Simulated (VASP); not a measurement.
# Mn: single point with PBEsol

The system is Mn.

```
Mn
1.0
     4.72648    0.00000    0.00000
     0.00000    4.72648    0.00000
     0.00000    0.00000    4.72648
Mn
8
Direct
  0.50000 0.50000 0.50000
  0.00000 0.00000 0.00000
  0.25000 0.00000 0.50000
  0.50000 0.25000 0.00000
  0.50000 0.75000 0.00000
  0.75000 0.00000 0.50000
  0.00000 0.50000 0.75000
  0.00000 0.50000 0.25000
```

The cell was built by a generator and needn't be a form met in nature.

```
Program                : VASP 6.6.1
Task                   : single point
Functional             : PBEsol
Potentials or basis    : VASP PAW PBE potentials, release 64 (Mn_pv)
Cutoff                 : 520 eV
k mesh                 : 4 × 4 × 4
Occupations            : gaussian, width 0.1 eV
Spin                   : collinear spin, typed start
Starting moments       : [4.0, 4.0, 4.0, 4.0, 4.0, 4.0, 4.0, 4.0] μB
Dipole correction      : no
Further INCAR settings : ALGO = Normal; EDIFF = 1e-06; NBANDS = 66
```

The pressure is -38.4 GPa, the band gap on the k mesh is none (metal or under the smearing width) and the net moment is 7.77 μB per cell. The site moments are Mn +1.29, +0.86 μB. The valence electrons inside the program's atomic spheres are Mn 11.67, 11.66.

Levels at points of the mesh, in eV from the Fermi level:
Spin up:
```csv
k point,band 52,band 53,band 54,band 55,band 56,band 57,band 58,band 59,band 60,band 61
"(0.00, 0.00, 0.00)",-0.40,-0.08,-0.08,-0.08,0.02,0.02,0.02,0.02,0.58,0.58
"(0.50, 0.00, 0.00)",-0.58,-0.56,-0.56,-0.21,-0.21,0.31,0.31,0.36,0.36,0.46
"(0.50, 0.50, 0.00)",-0.27,-0.20,-0.20,-0.11,-0.10,0.07,0.07,0.38,0.38,0.44
"(0.50, 0.50, 0.50)",-0.37,-0.37,-0.37,0.29,0.29,0.29,0.29,0.29,0.29,0.52
```
Spin down:
```tsv
k point	band 44	band 45	band 46	band 47	band 48	band 49	band 50	band 51	band 52	band 53
(0.00, 0.00, 0.00)	-0.99	-0.83	-0.83	0.04	0.04	0.04	0.58	0.58	0.58	0.73
(0.50, 0.00, 0.00)	-0.83	-0.63	-0.63	-0.33	-0.33	0.14	0.14	0.38	0.38	0.66
(0.50, 0.50, 0.00)	-0.66	-0.40	-0.16	-0.16	-0.09	-0.06	-0.06	0.07	0.32	0.61
(0.50, 0.50, 0.50)	-0.99	-0.99	-0.99	-0.99	-0.99	0.52	0.52	0.52	0.52	0.52
```

Wall time 3.6 min on 1 thread of Intel(R) Xeon(R) Platinum 8488C (Sapphire Rapids), with other jobs on the host, peak memory 0.29 GiB.

Caveat: the pressure on the cell as given is tens of GPa; the PAW data sets were made with another functional, which shifts forces and pressure a little; the moment fell far below its start of 4 μB, so a state of higher moment may lie lower in energy.
